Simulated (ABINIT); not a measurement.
The system is CeO.

```
Ce O
1.0
     0.00000    2.63318    2.63318
     2.63318    0.00000    2.63318
     2.63318    2.63318    0.00000
Ce O
1 1
Cartesian
  0.0000 0.0000 0.0000
  1.3166 1.3166 1.3166
```

The cell comes from a database or a generator and needn't be the stable form of this composition.

Base run:

* Program: ABINIT 10.8.3 (patched build)
* Functional: r2SCAN
* Potentials or basis: unnamed-code PAW PBE default generated set, frozen core
* Cutoff: 463 eV
* k mesh: 6 × 6 × 6
* Occupations: gaussian, width 0.05 eV
* Spin: collinear spin, ferromagnetic start
* Starting moments: [1.0, 0.0] μB
* Hubbard terms: Ce f U = 1 eV

Its results: band gap on the k mesh none (metal or under the smearing width); pressure 16.1 GPa; net moment 1.92 μB per cell; site moments Ce +1.26; O +0.01 μB.

Problem. The run is repeated on the same cell with these changes: hubbard terms from Ce f U = 1 eV to Ce f U = 7 eV. What comes out?

Solution. Band gap on the k mesh none (metal or under the smearing width); pressure 27.7 GPa; net moment 1.88 μB per cell; site moments Ce +1.28; O +0.01 μB.

Caveats: the magnetic or orbital state may not be the lowest; the PAW data sets were made with another functional, which shifts forces and pressure a little; spin-orbit coupling is left out, which moves the levels of the heavy elements; the atomic spheres overlap.

Of two timed runs behind this (r2SCAN+U single point; inputs of 2 atoms), the shorter needed 4.1 min of wall time and the longer 4.3 min, on one thread of Arm Neoverse V2. Launch command: `abinit run.abi > log 2>&1`. The hosts were shared with other jobs.
